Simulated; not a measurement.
## C(111) with Br on 25 % of the top atoms and H on the rest: bands and core levels

What would XPS and angle-resolved spectra of C(111) with Br on 25 % of the top atoms and H on the rest look like?

Method: DFT, PBE, plane-wave PAW, scalar-relativistic; PAW set soft_1.

### Step 1. The structure

The cell holds 32 atoms: 1 Br, 7 H and 24 C. Its edges and angles: a = 5.044 Å, b = 5.044 Å, c = 21.654 Å, α = 90.0°, β = 90.0°, γ = 60.0°. It derives from C. How the cell was made: terminated face; group: Br; share of top atoms: 0.25; rest: H; oxygen in back bonds: 0; lower face: H. Regions: ad, 4 atoms (1 Br and 3 H); L1, 4 atoms (4 C); L2, 4 atoms (4 C); L3, 4 atoms (4 C); mid, 4 atoms (4 C); rest, 12 atoms (8 C and 4 H). Vacuum lies along c.

### Step 2. Relaxation

The cut or typed positions aren't at rest, and spectra shift with geometry, so the relaxation comes first. 12 atoms are held to stand for the bulk. A dipole correction cancels the field between unlike faces.

File input.yaml:

```yaml
crystal:
  lattice:
    - [5.044499777, 0.0, 0.0]
    - [2.5222498885, 4.3686649563, 0.0]
    - [0.0, 0.0, 21.6536689229]
  atoms:
    - { symbol: Br, position: [0.0, 0.0, 0.676729148] }
    - { symbol: H, position: [0.5, 0.0, 0.635627568] }
    - { symbol: H, position: [0.0, 0.5, 0.635627568] }
    - { symbol: H, position: [0.5, 0.5, 0.635627568] }
    - { symbol: C, position: [0.0, 0.0, 0.588522387] }
    - { symbol: C, position: [0.5, 0.0, 0.588522387] }
    - { symbol: C, position: [0.0, 0.5, 0.588522387] }
    - { symbol: C, position: [0.5, 0.5, 0.588522387] }
    - { symbol: C, position: [0.833333333, 0.333333333, 0.564745719] }
    - { symbol: C, position: [0.333333333, 0.333333333, 0.564745719] }
    - { symbol: C, position: [0.833333333, 0.833333333, 0.564745719] }
    - { symbol: C, position: [0.333333333, 0.833333333, 0.564745719] }
    - { symbol: C, position: [0.833333333, 0.333333333, 0.493415714] }
    - { symbol: C, position: [0.333333333, 0.333333333, 0.493415714] }
    - { symbol: C, position: [0.833333333, 0.833333333, 0.493415714] }
    - { symbol: C, position: [0.333333333, 0.833333333, 0.493415714] }
    - { symbol: C, position: [0.166666667, 0.166666667, 0.469639046] }
    - { symbol: C, position: [0.666666667, 0.166666667, 0.469639046] }
    - { symbol: C, position: [0.166666667, 0.666666667, 0.469639046] }
    - { symbol: C, position: [0.666666667, 0.666666667, 0.469639046] }
    - { symbol: C, position: [0.166666667, 0.166666667, 0.398309041] }
    - { symbol: C, position: [0.666666667, 0.166666667, 0.398309041] }
    - { symbol: C, position: [0.166666667, 0.666666667, 0.398309041] }
    - { symbol: C, position: [0.666666667, 0.666666667, 0.398309041] }
    - { symbol: C, position: [0.0, 0.0, 0.374532373] }
    - { symbol: C, position: [0.5, 0.0, 0.374532373] }
    - { symbol: C, position: [0.0, 0.5, 0.374532373] }
    - { symbol: C, position: [0.5, 0.5, 0.374532373] }
    - { symbol: H, position: [0.0, 0.0, 0.323270852] }
    - { symbol: H, position: [0.5, 0.0, 0.323270852] }
    - { symbol: H, position: [0.0, 0.5, 0.323270852] }
    - { symbol: H, position: [0.5, 0.5, 0.323270852] }
kpoints:
  mp_grid: { grid: [6, 6, 1] }
scf:
  occupations: { method: fermi_dirac, width: 0.02 }
  n_extra_bands: 23
hamiltonian:
  xc: pbe
  pseudopotentials: { kind: paw, paw: { folder: soft_1 } }
output:
  forces: true
  write_potential: true
  volumetric_format: []
efield:
  axis: 3
  dipole_correction: true
relax:
  f_tol: 0.03
  max_steps: 70
  constraints: [{ sites: [20, 21, 22, 23, 24, 25, 26, 27, 28, 29, 30, 31] }]
```

Launch:

```bash
$ dft run input.yaml --threads 4 --pin off --max-ram 11264MiB --backend cpu --events-out ev --progress --plain --runs-dir out
```

Numbers of over 12 decimals in the logs are rounded to 6 here.

What it wrote:

```text
scf.n_extra_bands = 23 over 55 filled bands (N_el = 110.0): the run solves 78 bands
Engine: dft, x86_64-unknown-linux-gnu
Pseudopotentials: kind: paw
Pseudopotential: Br, paw, valence charge 7, recommended cutoff 420 eV (normal), soft_1/Br.paw
Pseudopotential: H, paw, valence charge 1, recommended cutoff 420 eV (normal), soft_1/H.paw
Pseudopotential: C, paw, valence charge 4, recommended cutoff 420 eV (normal), soft_1/C.paw
Functional definition: PBE
  parameter kappa = 0.804
  parameter beta = 0.066725
  exchange = pbe_x(kappa = kappa, mu = beta*pi^2/3)
  correlation = pbe_c(beta = beta)
Crystal: 32 atoms, lattice volume = 477.198 Å³
Basis set: ecut = 420 eV, 9403 PW (Γ), exchange–correlation on 72×72×300 points (8 copies of the dense FFT grid, shifted against one another)
Bands: 78, of which v1, the nominal top of the filled ones, is band 55 counted from 1 (54 counted from 0)
Symmetry: 6 space group operations
Space group: P3m1 (ITA 156), of the structure as read, at distance tolerance 7.8e-5 Å
k-points: 7 of 36 (time reversal used)
Non-local potential: Br, projectors of the file, l = 0: 2, l = 1: 2, l = 2: 2
Non-local potential: H, projectors of the file, l = 0: 2, l = 1: 1
Non-local potential: C, projectors of the file, l = 0: 2, l = 1: 2, l = 2: 1
PAW form: soft (Blöchl's): semilocal exchange-correlation on the pseudo side does not see the compensation charge
PAW one-centre angular grid: Br, 110 points (default); XC on 64 Gauss nodes
PAW one-centre angular grid: H, 110 points (default); XC on 64 Gauss nodes
PAW one-centre angular grid: C, 110 points (default); XC on 64 Gauss nodes
Initial density: superposition of atomic densities (neutral atoms: chi_scale 0, normalization atom)
Initial wavefunctions: pseudopotential atomic-orbital guess
Functional: x = pbe(κ = 0.804, μ = 0.219515), c = pbe(β = 0.066725)
SCF iter   1: F=—  HF=-8927.057465 eV  |F-HF|=—  |Δ(HF+E_count)|=         —  Δρ=8.76e-2  dr2=3.48e1  ethr=3.10e-3  p=-0.000 e·Å  D=-5.27e-8 V/Å  ΔV_dip=0.00 eV  dr2_dipole=9.62e-3  V_vac-E_F(+/−)=6.25/6.25 eV  ⟨swp⟩=9.7  Hψ=3508  notcnv=0  defer=40
efield: sawtooth ramp at fractional position 0.9500 (placed from the atoms, in the widest stretch of the axis that holds none; the zero of the levels goes with the place), width 0.1000; the density the first Hamiltonian is built on has a dipole p = -0.000 e·Å; the dipole correction subtracts the counter field D = -5.27e-8 V/Å, which shifts the + side's vacuum level by +0.00 eV against the − side's; the planar-averaged density in the ramp window peaks in size at 3.1e-6 e/Å³
preconditioner: auto → Resta (q_TF=auto, 2.136 Å⁻¹)  ε∞=2.2  [insulator: Δε(μ)=4.375 eV  Ē_g=16.254 eV  σ=0.020 eV  W_gap=1.00  n_scr=80 (ndim 8)  ℏωp=17.8 eV  f_vac=0.538  D(μ)=0.00/eV (n_scr^D=0)  ε∞_Penn≈2.2  vacuum switching on, ρ_ref=1.9e-2 e/Å³]
SCF iter   2: F=—  HF=-8916.992798 eV  |F-HF|=—  |Δ(HF+E_count)|=    1.01e1  Δρ=4.14e-2  dr2=5.86e0  ethr=3.10e-3  p=0.032 e·Å  D=1.21e-2 V/Å  ΔV_dip=-0.26 eV  dr2_dipole=4.48e-2  V_vac-E_F(+/−)=3.57/3.83 eV  ⟨swp⟩=8.1  Hψ=1214  notcnv=0  defer=127
SCF iter   3: F=—  HF=-8915.380662 eV  |F-HF|=—  |Δ(HF+E_count)|=    1.61e0  Δρ=9.55e-3  dr2=6.48e-1  ethr=3.10e-3  p=-0.245 e·Å  D=-9.28e-2 V/Å  ΔV_dip=2.01 eV  dr2_dipole=6.99e-2  V_vac-E_F(+/−)=4.35/2.34 eV  ⟨swp⟩=9.6  Hψ=1659  notcnv=0  defer=127
SCF iter   4: F=—  HF=-8915.280734 eV  |F-HF|=—  |Δ(HF+E_count)|=   9.99e-2  Δρ=3.00e-3  dr2=4.70e-2  ethr=5.89e-4  p=-0.095 e·Å  D=-3.59e-2 V/Å  ΔV_dip=0.78 eV  dr2_dipole=1.08e-2  V_vac-E_F(+/−)=3.04/2.27 eV  ⟨swp⟩=9.7  Hψ=1525  notcnv=0  defer=130
SCF iter   5: F=—  HF=-8915.282343 eV  |F-HF|=—  |Δ(HF+E_count)|=   1.61e-3  Δρ=1.13e-3  dr2=4.49e-3  ethr=4.27e-5  p=-0.148 e·Å  D=-5.62e-2 V/Å  ΔV_dip=1.22 eV  dr2_dipole=4.86e-4  V_vac-E_F(+/−)=3.41/2.19 eV  ⟨swp⟩=7.3  Hψ=1046  notcnv=0  defer=129
SCF iter   6: F=—  HF=-8915.284356 eV  |F-HF|=—  |Δ(HF+E_count)|=   2.01e-3  Δρ=3.78e-4  dr2=5.83e-4  ethr=4.08e-6  p=-0.136 e·Å  D=-5.17e-2 V/Å  ΔV_dip=1.12 eV  dr2_dipole=7.40e-5  V_vac-E_F(+/−)=3.36/2.24 eV  ⟨swp⟩=4.1  Hψ=1025  notcnv=0  defer=126
SCF iter   7: F=—  HF=-8915.284739 eV  |F-HF|=—  |Δ(HF+E_count)|=   3.84e-4  Δρ=1.14e-4  dr2=4.74e-5  ethr=5.30e-7  p=-0.141 e·Å  D=-5.33e-2 V/Å  ΔV_dip=1.15 eV  dr2_dipole=3.51e-6  V_vac-E_F(+/−)=3.38/2.22 eV  ⟨swp⟩=2.9  Hψ=846  notcnv=0  defer=125
SCF iter   8: F=-8915.284782 eV  HF=-8915.284779 eV  |F-HF|=3.25e-6  |Δ(HF+E_count)|=   3.93e-5  Δρ=3.38e-5  dr2=2.98e-6  ethr=2.05e-8  p=-0.140 e·Å  D=-5.30e-2 V/Å  ΔV_dip=1.15 eV  dr2_dipole=1.47e-8  V_vac-E_F(+/−)=3.37/2.23 eV  ⟨swp⟩=13.0  Hψ=5698  notcnv=0
SCF 1 converged in 8 iterations: F = -8915.284782 eV  dr2 = 2.98e-6
  greatest PAW one-centre occupation: 0.915 electrons in one spin orbital (limit 2), on the Br atom at site 0 (counted from 0), in its partial waves of l = 0
relax step   1: F+E_penalty+E_count = -8915.28478202 eV  Δ(F+E_penalty+E_count) = +0.000e0 eV  max|allowed force component| = 3.810e0 eV/Å  Δτ_max = 0.0000 Å  (8 SCF iters, dr2 threshold 2.25e-5 eV, accepted)
Initial density: handed on by an earlier stage of this run
Initial wavefunctions: those handed on with the density
iter 1 solved again at ethr=6.63e-5 eV; its pass at ethr=3.10e-3 eV (dr2=7.29e-2 eV) is discarded
SCF iter   1: F=—  HF=-8915.725463 eV  |F-HF|=—  |Δ(HF+E_count)|=         —  Δρ=4.64e-3  dr2=7.15e-2  ethr=6.63e-5  p=-0.140 e·Å  D=-5.30e-2 V/Å  ΔV_dip=1.15 eV  dr2_dipole=1.45e-3  V_vac-E_F(+/−)=3.40/2.25 eV  ⟨swp⟩=4.1  Hψ=2194  notcnv=0  defer=128
efield: sawtooth ramp at fractional position 0.9500 (handed on by an earlier solve), width 0.1000; the density the first Hamiltonian is built on has a dipole p = -0.140 e·Å; the dipole correction subtracts the counter field D = -5.30e-2 V/Å, which shifts the + side's vacuum level by +1.15 eV against the − side's; the planar-averaged density in the ramp window peaks in size at 6.7e-6 e/Å³
preconditioner: auto → Resta (q_TF=auto, 2.136 Å⁻¹)  ε∞=2.4  [insulator: Δε(μ)=2.792 eV  Ē_g=15.289 eV  σ=0.020 eV  W_gap=1.00  n_scr=80 (ndim 8)  ℏωp=17.8 eV  f_vac=0.555  D(μ)=0.00/eV (n_scr^D=0)  ε∞_Penn≈2.4  vacuum switching on, ρ_ref=1.7e-2 e/Å³]
SCF iter   2: F=—  HF=-8915.707806 eV  |F-HF|=—  |Δ(HF+E_count)|=   1.77e-2  Δρ=1.93e-3  dr2=7.99e-3  ethr=6.50e-5  p=-0.162 e·Å  D=-6.14e-2 V/Å  ΔV_dip=1.33 eV  dr2_dipole=6.43e-6  V_vac-E_F(+/−)=3.58/2.25 eV  ⟨swp⟩=6.0  Hψ=868  notcnv=0  defer=126
[...]
preconditioner: auto → Resta (q_TF=auto, 2.136 Å⁻¹)  ε∞=2.4  [insulator: Δε(μ)=2.742 eV  Ē_g=15.042 eV  σ=0.020 eV  W_gap=1.00  n_scr=80 (ndim 8)  ℏωp=17.8 eV  f_vac=0.552  D(μ)=0.00/eV (n_scr^D=0)  ε∞_Penn≈2.4  vacuum switching on, ρ_ref=1.6e-2 e/Å³]
SCF iter   2: F=—  HF=-8915.794077 eV  |F-HF|=—  |Δ(HF+E_count)|=   3.92e-5  Δρ=1.22e-5  dr2=2.97e-7  ethr=1.40e-9  p=-0.200 e·Å  D=-7.60e-2 V/Å  ΔV_dip=1.65 eV  dr2_dipole=8.64e-11  V_vac-E_F(+/−)=3.95/2.31 eV  ⟨swp⟩=2.0  Hψ=606  notcnv=0  defer=125
SCF iter   3: F=-8915.794077 eV  HF=-8915.794078 eV  |F-HF|=2.61e-8  |Δ(HF+E_count)|=   4.37e-8  Δρ=3.67e-6  dr2=6.10e-8  ethr=9.09e-11  p=-0.200 e·Å  D=-7.60e-2 V/Å  ΔV_dip=1.65 eV  dr2_dipole=9.78e-12  V_vac-E_F(+/−)=3.95/2.31 eV  ⟨swp⟩=10.9  Hψ=4223  notcnv=0
SCF 6 converged in 3 iterations: F = -8915.794077 eV  dr2 = 6.10e-8
relax step   6: F+E_penalty+E_count = -8915.79407750 eV  Δ(F+E_penalty+E_count) = -4.915e-7 eV  max|allowed force component| = 1.009e-2 eV/Å  Δτ_max = 0.0000 Å  (3 SCF iters, accepted)
NSCF: frozen V_eff on 7 k-points
the search or the solves at the SCF's close seem to have found levels that the self-consistency loop had missed (the run counts 4). By its estimate they hold under 1e-12 electrons; where the run keeps them, the occupations were computed again with them
WARN: The output density's exchange-correlation potential varies sharply where the density is thin. Do not read a vacuum level from v_tot or v_xc, or from such a field of the output density. On a cell that repeats whose density bears no net charge and no dipole along the vacuum's axis use v_es (v_loc + v_h of the components); under efield.dipole_correction with no amplitude use v_es + v_field, which holds any externa [...]
SCF converged after 3 iterations
Free energy (F): -8915.794077 eV
Harris-Foulkes:  -8915.794078 eV  (|F-HF|=2.61e-8)
Internal energy: -8915.794077 eV  (E = F + TS)
E sigma→0 (E₀):  -8915.794077 eV
Fermi energy:    2.594743 eV
Dipole field:    D = -0.075992 V/Å  (p = -0.200403 e·Å, saw-weighted, corrected)
Work function:   Φ+ = 3.9543 eV   Φ− = 2.3086 eV
Levels:          The Fermi level and band energies are counted from a zero that moves with the ramp; work functions are not
--- Per-component energies (eV) ---
  E_band       = -760.458610
  E_kinetic    = 2378.265128
  E_local      = -80170.068231  (includes V_loc(G=0)·N_el)
  E_nonlocal   = 607.120294
  E_hartree    = 39110.610467
  E_xc         = -1402.279432
  E_vxc        = -1600.403971  (∫ρ·V_xc dr)
  E_paw        = -4717.253021  (= ΣΔE_a)
  E_vpaw       = -195.353345  (= ΣTr[D̂ρ^β])
  E_aug_tail   = -0.007009  (compensation charges beyond the density's cutoff)
  E_efield     = 0.007615  (sawtooth field / dipole correction)
  E_vefield    = -1.277688  (∫n·V_field dr)
  E_ewald      = 35277.810112
  E_smearing   = -0.000000  (= −TS)
  E_closure    = 0.000000  (closes the sum)
  Σ components = -8915.794077   (vs F -8915.794077, Δ=0.00e0)
--- Forces (eV/Å), atoms counted from 1 ---
  atom   1  Br     0.00000000     0.00000000     0.00259416
  atom   2  H     -0.00000000     0.00121919     0.00489537
  atom   3  H      0.00105585    -0.00060960     0.00489537
  atom   4  H     -0.00105585    -0.00060960     0.00489537
  atom   5  C     -0.00000000     0.00000000    -0.00335528
  atom   6  C     -0.00000000     0.00515507    -0.00061572
  atom   7  C      0.00446442    -0.00257753    -0.00061572
  atom   8  C     -0.00446442    -0.00257753    -0.00061572
  atom   9  C     -0.00000000     0.00451641    -0.00660022
  atom  10  C     -0.00000000     0.00000000    -0.00313276
  atom  11  C     -0.00391133    -0.00225821    -0.00660022
  atom  12  C      0.00391133    -0.00225821    -0.00660022
  atom  13  C     -0.00000000     0.00002569     0.00394026
  atom  14  C     -0.00000000    -0.00000000     0.00128841
  atom  15  C     -0.00002225    -0.00001285     0.00394026
  atom  16  C      0.00002225    -0.00001285     0.00394026
  atom  17  C     -0.00042738    -0.00024675     0.00316904
  atom  18  C      0.00042738    -0.00024675     0.00316904
  atom  19  C     -0.00000000     0.00049349     0.00316904
  atom  20  C      0.00000000     0.00000000    -0.01009418
  atom  21  C     -0.01640537    -0.00947165    -0.92595508
  atom  22  C      0.01640537    -0.00947165    -0.92595508
  atom  23  C     -0.00000000     0.01894329    -0.92595508
  atom  24  C     -0.00000000    -0.00000000    -0.79797085
  atom  25  C      0.00000000     0.00000000     0.75339738
  atom  26  C      0.00000000     0.00577835     0.79000760
  atom  27  C      0.00500419    -0.00288917     0.79000760
  atom  28  C     -0.00500419    -0.00288917     0.79000760
  atom  29  H      0.00000000    -0.00000000     0.11079209
  atom  30  H      0.00000000    -0.00441833     0.11327293
  atom  31  H     -0.00382639     0.00220917     0.11327293
  atom  32  H      0.00382639     0.00220917     0.11327293
  max |Σ_I F_I| component: 1.39e-4 eV/Å
--- Band table (eV; the first three rows and the last of 7) ---
  k-point 0: bands = [... 51 lower, 0.1801, 0.1801, 1.2167, 1.2167, 3.9591, 4.3259, 5.6307, 6.1071, ... 19 higher]
  k-point 1: bands = [... 51 lower, -0.1587, -0.1262, 0.5053, 0.9576, 4.1001, 4.4108, 5.8447, 6.2189, ... 19 higher]
  k-point 2: bands = [... 51 lower, -0.6928, -0.5900, -0.0518, 0.3052, 4.2799, 4.7673, 6.3164, 6.4618, ... 19 higher]
  k-point 6: bands = [... 51 lower, -0.8065, -0.6432, -0.2490, -0.0414, 4.3767, 6.0448, 6.0450, 6.0478, ... 19 higher]
--- Relaxed structure (6 steps of the walk, 6 accepted, 0 SCFs on fresh bases) ---
  F+E_penalty+E_count = -8915.79407750 eV   max|allowed force component| = 1.009e-2 eV/Å
  atoms:
    - { symbol: Br, position: [1.9653888807090682e-18, 0, 0.682915] }
    - { symbol: H, position: [0.499975, 4.9858854624880416e-5, 0.638477] }
    - { symbol: H, position: [4.985885462485684e-5, 0.499975, 0.638477] }
    - { symbol: H, position: [0.499975, 0.499975, 0.638477] }
    - { symbol: C, position: [-3.4947278648793347e-19, 0, 0.587422] }
    - { symbol: C, position: [0.499721, 0.000558066, 0.587695] }
    - { symbol: C, position: [0.000558066, 0.499721, 0.587695] }
    - { symbol: C, position: [0.499721, 0.499721, 0.587695] }
    - { symbol: C, position: [0.833037, 0.333927, 0.565624] }
    - { symbol: C, position: [0.333333, 0.333333, 0.564825] }
    - { symbol: C, position: [0.833037, 0.833037, 0.565624] }
    - { symbol: C, position: [0.333927, 0.833037, 0.565624] }
    - { symbol: C, position: [0.833958, 0.332083, 0.493462] }
    - { symbol: C, position: [0.333333, 0.333333, 0.493387] }
    - { symbol: C, position: [0.833958, 0.833958, 0.493462] }
    - { symbol: C, position: [0.332083, 0.833958, 0.493462] }
    - { symbol: C, position: [0.166681, 0.166681, 0.469646] }
    - { symbol: C, position: [0.666638, 0.166681, 0.469646] }
    - { symbol: C, position: [0.166681, 0.666638, 0.469646] }
    - { symbol: C, position: [0.666667, 0.666667, 0.470059] }
    - { symbol: C, position: [0.166667, 0.166667, 0.398309041] }
    - { symbol: C, position: [0.666667, 0.166667, 0.398309041] }
    - { symbol: C, position: [0.166667, 0.666667, 0.398309041] }
    - { symbol: C, position: [0.666667, 0.666667, 0.398309041] }
    - { symbol: C, position: [0.0, 0.0, 0.374532373] }
    - { symbol: C, position: [0.5, 0.0, 0.374532373] }
    - { symbol: C, position: [0.0, 0.5, 0.374532373] }
    - { symbol: C, position: [0.500000, 0.5, 0.374532373] }
    - { symbol: H, position: [0.0, 0.0, 0.323270852] }
    - { symbol: H, position: [0.5, 0.0, 0.323270852] }
    - { symbol: H, position: [0.0, 0.5, 0.323270852] }
    - { symbol: H, position: [0.500000, 0.5, 0.323270852] }
```

Run time: 2 min. Hardware: 4 threads of Intel Xeon at 2.50GHz (Skylake/Cascade Lake), shared host; peak memory 1.1 GiB; 3.6 min of CPU time.

The steps of the relaxation:

```
step  energy less that of the first step (eV)  largest force component (eV/Å)
   1                                   0.0000                          3.8098
   2                                  -0.4215                          1.2308
   3                                  -0.5025                          0.3596
   4                                  -0.5088                          0.1460
   5                                  -0.5093                          0.0099
   6                                  -0.5093                          0.0101
```

Forces are held to the 6 operations that the run works with; a distortion that breaks them can't arise in this run.

The atoms that moved most (Å):

```
atom      dx      dy      dz  length
 Br1   0.000   0.000   0.134   0.134
  H2   0.000   0.000   0.062   0.062
  H3   0.000   0.000   0.062   0.062
  H4   0.000   0.000   0.062   0.062
  C5   0.000   0.000  -0.024   0.024
  C9   0.000   0.003   0.019   0.019
 C12   0.002  -0.001   0.019   0.019
 C11  -0.002  -0.001   0.019   0.019
```

Final coordinates:

```cif
data_structure
_symmetry_space_group_name_H-M 'P 1'
_symmetry_Int_Tables_number 1
_cell_length_a 5.0445
_cell_length_b 5.0445
_cell_length_c 21.6537
_cell_angle_alpha 90.000
_cell_angle_beta 90.000
_cell_angle_gamma 60.000
_cell_volume 477.20
loop_
_atom_site_label
_atom_site_type_symbol
_atom_site_fract_x
_atom_site_fract_y
_atom_site_fract_z
_atom_site_occupancy
Br1 Br 0.00000 0.00000 0.68292 1
H2 H 0.49998 0.00005 0.63848 1
H3 H 0.00005 0.49998 0.63848 1
H4 H 0.49998 0.49998 0.63848 1
C5 C 0.00000 0.00000 0.58742 1
C6 C 0.49972 0.00056 0.58769 1
C7 C 0.00056 0.49972 0.58769 1
C8 C 0.49972 0.49972 0.58769 1
C9 C 0.83304 0.33393 0.56562 1
C10 C 0.33333 0.33333 0.56483 1
C11 C 0.83304 0.83304 0.56562 1
C12 C 0.33393 0.83304 0.56562 1
C13 C 0.83396 0.33208 0.49346 1
C14 C 0.33333 0.33333 0.49339 1
C15 C 0.83396 0.83396 0.49346 1
C16 C 0.33208 0.83396 0.49346 1
C17 C 0.16668 0.16668 0.46965 1
C18 C 0.66664 0.16668 0.46965 1
C19 C 0.16668 0.66664 0.46965 1
C20 C 0.66667 0.66667 0.47006 1
C21 C 0.16667 0.16667 0.39831 1
C22 C 0.66667 0.16667 0.39831 1
C23 C 0.16667 0.66667 0.39831 1
C24 C 0.66667 0.66667 0.39831 1
C25 C 0.00000 0.00000 0.37453 1
C26 C 0.50000 0.00000 0.37453 1
C27 C 0.00000 0.50000 0.37453 1
C28 C 0.50000 0.50000 0.37453 1
H29 H 0.00000 0.00000 0.32327 1
H30 H 0.50000 0.00000 0.32327 1
H31 H 0.00000 0.50000 0.32327 1
H32 H 0.50000 0.50000 0.32327 1
```

Numbers from this step:

```
free energy                                                         : -8915.7941 eV
Fermi energy                                                        : 2.595 eV
symmetry operations                                                 : 6
gap on the k-mesh                                                   : 2.742 eV
ionisation potential, upper face                                    : 5.332 eV
upper vacuum level less the lowest empty level (Kohn–Sham affinity) : 2.590 eV
ionisation potential, lower face                                    : 3.686 eV
```

The relaxation ends 16 meV an atom lower, with a largest force component of 0.010 eV/Å on the free atoms.

(Part 1 of 4 ends here.)

[Logs are printed without paths, hosts, clocks, repeated set-up lines and the standing remarks that a program may print on its own settings, such as how far it seeks lower states.]

[Hosts, paths, dates, database ids (printed as entryN), source tags and the programs' standing remarks are cut or masked in the printed files.]

[Maps of the electrostatic potential energy from the program leave out the sawtooth potential of an applied field or a dipole correction, so their vacuum need not be flat; work functions include it.]
